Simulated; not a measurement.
## NbWS4 polymorphs, one row open

All numbers below come from an electronic-structure code, DFT PBE, scalar-relativistic, plane waves, PAW. All cells share a 420 eV cutoff and Γ-centred k meshes spaced at most about 0.3 Å⁻¹ (about 0.25 or finer for metals, 2π included). No spin polarisation.

Temperature and zero-point effects are left out. Rows are sorted by volume; energies count from the lowest form computed. Coordination counts S atoms around Nb and W (those within 1.25 times the shortest such distance or 1.15 times the sum of covalent radii).

| row | form | source | atoms | coordination | V (Å³/atom) | gap on mesh (eV) | ΔE (meV/atom) |
| --- | --- | --- | --- | --- | --- | --- | --- |
| 1 | Pm | invented | 6 | Nb 6, W 6 | 21.1 | 0 | 0 |
| 2 | P-6m2 | invented | 6 | Nb 6, W 6 | 21.2 | 0 | ? |
| 3 | R3m | invented | 6 | Nb 6, W 6 | 21.2 | 0 | 10 |
| 4 | Pmma | invented | 12 | Nb 6, W 6 | 21.3 | 0 | 0 |
| 5 | P-6m2 | invented | 6 | Nb 6, W 6 | 21.5 | 0 | 10 |

The cell of row 2:

```cif
data_structure
_symmetry_space_group_name_H-M 'P-6m2'
_symmetry_Int_Tables_number 187
_cell_length_a 3.2667
_cell_length_b 3.2667
_cell_length_c 13.7600
_cell_angle_alpha 90.000
_cell_angle_beta 90.000
_cell_angle_gamma 120.000
_cell_volume 127.16
loop_
_atom_site_label
_atom_site_type_symbol
_atom_site_symmetry_multiplicity
_atom_site_Wyckoff_symbol
_atom_site_fract_x
_atom_site_fract_y
_atom_site_fract_z
_atom_site_occupancy
Nb1 Nb 1 a 0.00000 0.00000 0.00000 1
W1 W 1 f 0.66667 0.33333 0.50000 1
S1 S 2 g 0.00000 0.00000 0.61211 1
S2 S 2 i 0.66667 0.33333 0.88452 1
```

Question: How far above the lowest form does the open row lie?

Answer: 10 meV/atom, which puts it level, within the accuracy, with row 3 and level, within the accuracy, with row 5. Counting S atoms around Nb and W, row 2 and the lowest form (row 1) both have Nb 6, W 6.

An observed structure of this formula, if there is one, may be missing.

The k mesh leaves some 4 meV/atom of noise in the energy of each metallic cell. No dispersion correction is applied, so the spacing and binding between layers, chains or molecules are poorly described (Pm, Pmma, R3m, P-6m2 at 21.2 Å³/atom, P-6m2 at 21.5 Å³/atom), and this can change margins and order among such cells. Spin–orbit coupling, which can matter for W, is left out. In Pm, R3m, P-6m2 at 21.2 Å³/atom, P-6m2 at 21.5 Å³/atom an odd number of electrons in the primitive cell allows no gap without spin; a larger cell or a magnetic state could open one. A magnetic state wasn't ruled out in cells without spin, among them Pm, R3m, P-6m2 at 21.2 Å³/atom, P-6m2 at 21.5 Å³/atom. Cells relaxed within their symmetry can be saddle points. Some types were kept out of the candidates beforehand, so the set may lack a known form.
